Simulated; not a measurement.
## Ti single point

Input file of the program:

```yaml
crystal:
  lattice:
    - [-1.530125, 1.599781, 1.535522]
    - [1.597142, -1.549136, 1.551894]
    - [1.478692, 1.497702, -1.484877]
  atoms:
    - { symbol: Ti, position: [0.931276, 0.918563, 0.876624] }
kpoints:
  mp_grid: { grid: [8, 8, 8], shift: [0.0, 0.5, 0.5] }
magnetization:
  spin_polarized: true
scf:
  occupations: { method: cold, width: 0.1925 }
  lower_state_search: "off"
  max_iter: 200
hamiltonian:
  pseudopotentials: { kind: paw }
  xc: pbe
basis:
  ecutwfc: 420
  fft_grid_basis: typed
output:
  forces: true
  stress: true
  eigenvalues: true
  bader: true
  populations: true
  elf: true
  write_potential: true
  volumetric_format: npy
  dos:
    e_range: [-12, 8]
    de: 0.05
    projected: { site_lists: { Ti: [Ti] } }
checkpoint:
  read: saved_state
```

The run starts from an earlier solution of this cell. The state carries no moments; the state need not be the lowest.

Parts of the output:

```
band count auto-derived: 11 (N_el = 12.0; filled up to band 6; 10 by the electrons, moments and atoms)
Pseudopotentials: kind: paw
Pseudopotential: Ti, paw, valence charge 12, recommended cutoff 420 eV (normal), Ti.paw
Functional definition: PBE
  exchange = pbe_x(kappa = kappa, mu = beta*pi^2/3)
  correlation = pbe_c(beta = beta)
Crystal: 1 atoms, lattice volume = 14.692 Å³
Basis set: ecut = 420 eV, 303 PW (Γ), exchange–correlation on 40×40×36 points (8 copies of the dense FFT grid, shifted against one another)
Bands: 11, of which v1, the nominal top of the filled ones, is band 6 counted from 1 (5 counted from 0)
Symmetry: 2 space group operations
Space group: P-1 (ITA 2), of the structure as read, at distance tolerance 2.4e-5 Å
k-points: 256 of 512
Initial density: read from a saved state, or passed on in memory by an earlier SCF of this step, an earlier step, the calling program or the single point that the run made first
Functional: x = pbe(κ = 0.804, μ = 0.2195), c = pbe(β = 0.0667)
SCF iter   1: F=—  Δρ=8.24e-4  dr2=4.81e-5  dr2_m=0.00e0  M=0.000 μB ∫|m|=0.000 μB
SCF iter   2: F=—  S|Δr|=    0.00e0  Δρ=5.69e-4  dr2=1.85e-5  dr2_m=0.00e0  M=0.000 μB ∫|m|=0.000 μB
SCF iter   3: F=—  S|Δr|=    0.00e0  Δρ=1.20e-4  dr2=9.89e-7  dr2_m=0.00e0  M=0.000 μB ∫|m|=0.000 μB
SCF iter   4: F=-2499.3960 eV  S|Δr|=    0.00e0  Δρ=1.61e-5  dr2=1.92e-8  dr2_m=0.00e0  M=0.000 μB ∫|m|=0.000 μB
Magnetization: 0.0000 μB (6.0000 up, 6.0000 down)
Absolute magnetization: 0.0000 μB (∫|ρ↑−ρ↓|)
Spin contamination: 0.0000 ħ² per cell (⟨S²⟩ above its minimum at these occupations)
Per-site moments (μB) at R_I (Å): [(0.0, 1.0625)]
Free energy (F): -2499.3960 eV
Harris-Foulkes:  -2499.3960 eV  (|F-HF|=1.01e-7)
Internal energy: -2499.3960 eV  (E = F + TS)
E sigma→0 (E₀):  -2499.3960 eV
Entropy (-TS):    0.0000 eV (-0.001 meV/atom)
Fermi energy:    15.9376 eV
Step filling:    the computed levels leave a gap of 0.0083 eV = 0.0 smearing widths at the electron count; against every level under it full and every level over it empty, smearing changes F+E_penalty+E_count by -2.336 meV and its σ→0 estimate by -2.335 meV
--- Forces (eV/Å), atoms counted from 1 ---
  atom   1  Ti     0.0000     0.0000     0.0000
--- Stress (GPa, compression-positive) ---
       22.4735       0.3760      -0.8902
        0.3760      21.9051      -0.1391
       -0.8902      -0.1391      21.7114
  P = ⅓ Tr σ = 22.0300 GPa (220.300 kbar)
--- Löwdin populations: 1 site ---
  site symbol       q [e]    m [muB]
     0     Ti     11.9053     0.0000
  spilling = 0.0079 (of n_electrons = 12.0000)
--- Bader charges: 1 site ---
  site symbol  charge [e]  shift [e]    m [muB]
     0     Ti      0.0000     0.0000     0.0000
```

Total energies depend on the potentials used, so only differences within one code and one set of settings carry meaning.

Origin: a cell with some sites substituted, so it need not be a known compound. Caveats: the input typed no starting moments; the k mesh is coarse if the cell is a metal; atoms or cell far from equilibrium; wide smearing.

Timing: the run behind this took 10 s of wall time on one thread (processor not recorded). The program was a development build.
